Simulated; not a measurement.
The calculation used an electronic-structure code, DFT PBE, scalar-relativistic, plane waves, PAW. All cells share a 420 eV cutoff and Γ-centred k meshes spaced at most about 0.3 Å⁻¹ (about 0.25 or finer for metals, 2π included). No spin polarisation.

These are static total energies at zero pressure.

Problem. Order these relaxed structures of Sn₂Bi₂O by energy, lowest first, with the energy over the lowest of them.
A.

```
CELL_PARAMETERS angstrom
3.75346 0.00000 0.00000
0.00000 3.75346 0.00000
0.00000 0.00000 19.62914
ATOMIC_POSITIONS crystal
Sn 0.00000 0.50000 0.05381
Sn 0.50000 0.00000 0.94619
Sn 0.50000 0.00000 0.31305
Sn 0.00000 0.50000 0.68695
Bi 0.50000 0.00000 0.15853
Bi 0.00000 0.50000 0.84147
Bi 0.00000 0.50000 0.43008
Bi 0.50000 0.00000 0.56992
O 0.00000 0.00000 0.50000
O 0.50000 0.50000 0.50000
```

B.

```
CELL_PARAMETERS angstrom
3.39641 -3.62160 0.00000
3.39641 3.62160 0.00000
0.00000 0.00000 5.82809
ATOMIC_POSITIONS crystal
Sn 0.72713 0.27287 0.50000
Sn 0.27287 0.72713 0.50000
Bi 0.50000 0.00000 0.00000
Bi 0.00000 0.50000 0.00000
O 0.00000 0.00000 0.50000
```

C.

```
CELL_PARAMETERS angstrom
4.95411 -2.57784 0.00000
4.95411 2.57784 0.00000
-2.94063 0.00000 6.87657
ATOMIC_POSITIONS crystal
Sn 0.78273 0.78273 0.42286
Sn 0.21727 0.21727 0.57714
Bi 0.65819 0.65819 0.98688
Bi 0.34181 0.34181 0.01312
O 0.00000 0.00000 0.50000
```

Solution. C (0 meV/atom), B (59 meV/atom), A (121 meV/atom). Forms: C C2/m; B Cmmm; A P4/nmm. Counting Bi or Sn atoms around O (for each partner element, those within 1.25 times its shortest distance or 1.15 times the sum of covalent radii, where it is the nearest in units of that sum or under 1.3): C has O 2; B has O 2; A has O 4. All come from invented guesses.

Spin–orbit coupling, which can matter for Bi, is left out. Cells relaxed within their symmetry can be saddle points. Some candidate types were left out of the draw beforehand, so a known form may be missing.
